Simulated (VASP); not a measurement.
# Settings for SrO: energy along a vibration (SMASS = -2)

SrO, Fm-3m (no. 225), atoms displaced along the mode, 2 atoms in the cell. R2SCAN, energy along a line of displacements; PAW potentials Sr_sv, O (PBE set). VASP 6.6.1.

Wanted: harmonic frequency within 1 %.

Space group without the displacement: Fm-3m (no. 225); Mode: optical mode at Gamma along [111].

POSCAR of the starting run:
```
SrO
1.0
    0.0000000000      2.5663000000      2.5663000000
    2.5663000000      0.0000000000      2.5663000000
    2.5663000000      2.5663000000      0.0000000000
Sr O
1 1
Direct
    0.4986105421      0.4986105421      0.4986105421
    0.0076094942      0.0076094942      0.0076094942

    0.0017828829   0.0017828829   0.0017828829
   -0.0097641225  -0.0097641225  -0.0097641225
```

The series start from k mesh: 5 × 5 × 5; Cutoff (eV): 520; Step along the mode (Å): 0.02; Precision and projection: Accurate, reciprocal space. Each series keeps the choices made before it, and each single choice may use up half of a tolerance.

## k mesh

| k mesh | Harmonic frequency (THz) |
|---|---|
| 3 × 3 × 3 | 6.322 |
| 4 × 4 × 4 | 6.753 |
| 5 × 5 × 5 | 6.826 |
| 7 × 7 × 7 | 6.841 |
| 8 × 8 × 8 (reference) | 6.842 |

## Cutoff (eV)

| Cutoff (eV) | Harmonic frequency (THz) |
|---|---|
| 280 | 6.983 |
| 340 | 7.064 |
| 400 | 6.798 |
| 460 | 6.823 |
| 520 | 6.826 |
| 600 (reference) | 6.819 |

## Question

The rows run from the loosest to the tightest. For each series: choose the loosest value from which every tighter one stays within half of the tolerance.

## Answer

- k mesh: 5 × 5 × 5
- Cutoff (eV): 400

Also changed on the way: Step along the mode (Å): 0.04.

## All choices together

| Input | Harmonic frequency (THz) | Time (s) |
|---|---|---|
| defaults on a coarse mesh (naive) | 6.801 | 39 |
| chosen settings | 6.821 | 243 |
| reference settings throughout | 6.817 | 1765 |

The tolerance is met.

## The input

INCAR:
```
SYSTEM = SrO
METAGGA = R2SCAN ; LMIXTAU = .True.
PREC = Accurate ; ENCUT = 400
EDIFF = 1E-7 ; ALGO = Normal
LREAL = .False. ; LASPH = .True.
ISMEAR = 0 ; SIGMA = 0.03
ISYM = 0 ; LWAVE = .False.
LCHARG = .False. ; IBRION = 0
SMASS = -2 ; POTIM = 1
NSW = 9 ; NELMIN = 4
IWAVPR = 11 ; KPAR = 2
```

KPOINTS:
```
Automatic mesh
0
Gamma
  5 5 5
  0 0 0
```

POSCAR:
```
SrO
1.0
    0.0000000000      2.5663000000      2.5663000000
    2.5663000000      0.0000000000      2.5663000000
    2.5663000000      2.5663000000      0.0000000000
Sr O
1 1
Direct
    0.4972210843      0.4972210843      0.4972210843
    0.0152189885      0.0152189885      0.0152189885

    0.0035657657   0.0035657657   0.0035657657
   -0.0195282450  -0.0195282450  -0.0195282450
```

Commands:
```
cat potpaw_PBE.64/Sr_sv/POTCAR potpaw_PBE.64/O/POTCAR > POTCAR
mpirun -np 2 vasp_std > vasp.out
```

The naive input happens to agree within the tolerance here, in 39 s.

The chosen input took VASP 6.6.1 243 s on 2 cores (Intel Xeon Platinum 8259CL @ 2.50GHz (Skylake/Cascade Lake)), a shared host.

## An input that fails: SMASS left out, so the atoms move under their forces

It runs to its end, but against the unchanged starting input it is off by 1.9 % in the harmonic frequency.

Changes against the starting input:
```
- SMASS = -2
```
